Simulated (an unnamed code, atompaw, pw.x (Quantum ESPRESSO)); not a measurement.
**Equation-of-state test of one PAW (atompaw) potential (Al (Z = 13))**

* Element: Al
* Generator: atompaw 4.2.0.5
* Type: PAW
* Functional: PBE
* Relativity: scalar-relativistic
* Frozen core: [Ne]
* Valence charge: 3
* Reference configuration: 3s2 3p1
* Partial waves: 3s (bound): rc 2.55 bohr; 3s channel at 0.3 Ry: rc 2.55 bohr; 3p (bound): rc 2.55 bohr; 3p channel at 0.15 Ry: rc 2.55 bohr; 3d channel at -0.05 Ry: rc 2.55 bohr; 3d channel at 2.4 Ry: rc 2.30 bohr
* Local potential: ultrasoft scheme with l = 3 at 1 Ry, radius 2.15 bohr
* Core correction: smooth core density matched at 1.45 bohr
* Augmentation charge: sinc compensation charge, radius 2.05 bohr; PAW radius 2.55 bohr; waves and projectors: custom rrkj vanderbiltortho

Atomic tests: cutoffs needed: 6 Ry and 8 Ry (the cutoffs (Ry, on a coarse ladder) from which the occupation-weighted sum of valence levels, in a spherical-Bessel basis at the reference potential, stays within 10 and 1 mRy of its value at 400 Ry); ghost test: no extra level below or beside the all-electron valence levels (s, p, d, f tested) (spherical-Bessel basis up to 400 Ry, 20 bohr box); lowest eigenvalue of the overlap operator: 0.45 (s channel).

Crystal test: bcc Al in pw.x 7.5, no spin, 14³ k-points, Fermi–Dirac smearing 0.01 Ry, cutoffs 40/400 Ry. The reference is all-electron LAPW (unnamed code) with the same functional, mesh and smearing; V0 and B0 come from Birch–Murnaghan fits to the pressures at five volumes. Errors are pseudo minus all-electron; Δ is the rms difference of the E(V) curves that follow from these fits, minima aligned, over ±6 % about the mean V0. Mesh and smearing are coarse, so the numbers serve the comparison and aren't converged zero-temperature values; the lattice is a test structure that the element need not adopt.

All-electron: a0 = 3.237 Å (V0 = 16.96 Å³/atom), B0 = 68.4 GPa.

Task: How far does the potential miss the all-electron equation of state?

Result: mean pressure error (GPa): +0.08; a0 (Å): 3.238; a0 error (%): +0.04; B0 error (%): +0.4; Δ (meV/atom): 0.3.

```
V (Å³/atom)  P all-electron (GPa)  P pseudo (GPa)
     16.098                  4.02            4.13
     16.521                  1.91            2.00
     16.945                  0.07            0.15
     17.369                 -1.53           -1.47
     17.792                 -2.94           -2.89
```

Task: At the middle volume, how do free energy and pressure move when the wave cutoff is lowered (ecutrho held at 400 Ry)?

Result:

```csv
cutoff (Ry),shift of F (meV/atom),shift of P (GPa)
18,+1.5,+0.02
24,+0.4,-0.00
32,+0.1,+0.01
```

The run at the middle volume (104 k-points, 7 iterations) took about 6.2 s on one core of a shared host (Intel(R) Xeon(R) 6975P-C, 192 threads, 756 GiB, load 79).
